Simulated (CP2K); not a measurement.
Runs of CP2K 2026.2 on VAs. The structure is cubic, space group Pm-3m (No. 221). The conventional cell has a = 3.068 Å, b = 3.068 Å, c = 3.068 Å, α = 90.00°, β = 90.00°, γ = 90.00°. V (site symmetry m-3m) has 8 As at 2.66 Å as nearest neighbours. As (site symmetry m-3m) is surrounded by 8 V at 2.66 Å. The cell was built by a generator and needn't be a form met in nature.

| task | level | potentials or basis | smearing | EPS_DEFAULT | NGRIDS | points a segment of the path (NPOINTS) | bands added on the path | CUTOFF of the grids | gap on the mesh (eV) | pressure (GPa) | moment (μB) |
| --- | --- | --- | --- | --- | --- | --- | --- | --- | --- | --- | --- |
| band structure | r2SCAN | POTENTIAL_UZH V GTH-SCAN-q13, As GTH-SCAN-q5; TZVP-MOLOPT-SCAN-GTH basis | fermi-dirac 0.1 eV | 1.0E-9 | 4 | 6 | 2 | 675 Ry | none | - | 2.22 |
| band structure | PBEsol | POTENTIAL_UZH V GTH-PBE-q13, As GTH-PBE-q5; TZVP-MOLOPT-PBE-GTH basis | fermi-dirac 0.1 eV | 1.0E-10 | 5 | 6 | 4 | 450 Ry | none | (a) | 0.00 |
| single point | PBE | POTENTIAL_UZH V GTH-PBE-q13, As GTH-PBE-q5; TZVP-MOLOPT-PBE-GTH basis | fermi-dirac 0.05 eV | 1.0E-10 | 4 | - | - | 450 Ry | none | 1.1 | 0.12 |
| band structure | LDA | GTH_POTENTIALS V GTH-PADE-q13, As GTH-PADE-q5; TZVP-MOLOPT-PBE-GTH basis | fermi-dirac 0.0259 eV | 1.0E-9 | 4 | 8 | 6 | 450 Ry | none | (b) | 0.00 |

Alike in all rows: spin collinear, ferromagnetic start; cell as given; k mesh 9 × 9 × 9.

**Question.** Estimate the missing entries.

**Answer.** (a) -3.4; (b) -9.9.

Caveats: the basis of atomic orbitals isn't converged, which shifts pressures, moduli and gaps; the gradient functional as typed is unsteady where the spins cancel, so forces, pressure and what rests on them aren't listed (some runs); the potentials were made for another functional, which shifts forces and pressure (some runs).

A k mesh can miss the band edges, and the runs leave out spin-orbit coupling on As.

A gap of «none» marks a metal or a gap under the smearing width.

Not every run made on this cell is shown here.

Wall time of the runs with 2 atoms in the input: LDA band structure, 1.7 min; PBEsol band structure, 2.4 min; PBE single point, 2.8 min; r2SCAN band structure, 16 min. They ran on one thread of Arm Neoverse V1 or Arm Neoverse V2. Launch command of the longest: `OMP_NUM_THREADS=1 cp2k.psmp -i vas_bands.inp -o vas_bands.out`. The times give a sense of scale, and aren't a controlled comparison. The hosts were shared, so the times are rough.
